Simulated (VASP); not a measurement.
# InAs: elastic tensor

InAs, F-43m (no. 216), 2 atoms in the cell. PBEsol, elastic tensor by finite differences; PAW potentials In_d, As (PBE set).

Geometry: relaxed with this functional.

## Input

INCAR:
```
PREC = Accurate
ENCUT = 530
EDIFF = 1E-7
ISMEAR = 0
SIGMA = 0.02
LREAL = F
LASPH = T
ALGO = Normal
NELM = 120
LWAVE = F
LCHARG = F
GGA = PS
IBRION = 6
NFREE = 2
POTIM = 0.015
NSW = 1
ISIF = 3
KPAR = 2
```

KPOINTS:
```
Automatic mesh
0
Gamma
  10 10 10
  0 0 0
```

POSCAR:
```
InAs
1.0
    0.0000000000      3.0456918017      3.0456918017
    3.0456918017      0.0000000000      3.0456918017
    3.0456918017      3.0456918017      0.0000000000
In As
1 1
Direct
    0.0000000000      0.0000000000      0.0000000000
    0.7500000000      0.7500000000      0.7500000000
```

Commands:
```
cat potpaw_PBE.64/In_d/POTCAR potpaw_PBE.64/As/POTCAR > POTCAR
mpirun -np 2 vasp_std > vasp.out
```

## Result

- Bulk modulus (GPa): 55.8
- Shear modulus (GPa): 25.5
- Lowest eigenvalue of the elastic tensor (GPa): 33.4
- Young's modulus (GPa): 66.4
- Poisson's ratio: 0.301

Elastic tensor (GPa):

|  | xx | yy | zz | yz | xz | xy |
|---|---|---|---|---|---|---|
| xx | 78.1 | 44.6 | 44.6 | -0.0 | -0.0 | 0.0 |
| yy | 44.6 | 78.1 | 44.6 | 0.0 | 0.0 | 0.0 |
| zz | 44.6 | 44.6 | 78.1 | 0.0 | -0.0 | -0.0 |
| yz | -0.0 | 0.0 | 0.0 | 33.9 | 0.0 | 0.0 |
| xz | -0.0 | 0.0 | -0.0 | 0.0 | 33.9 | -0.0 |
| xy | 0.0 | 0.0 | -0.0 | 0.0 | -0.0 | 33.9 |

Limits: this mesh shows next to no band gap under this functional, though the smearing is one for insulators; the cell was relaxed beforehand at a higher cutoff and on a dense mesh; whether these settings would do for relaxing it wasn't tried.

VASP 6.6.1 took 564 s on 2 cores (Intel Xeon Platinum 8259CL @ 2.50GHz (Skylake/Cascade Lake)), a shared host.
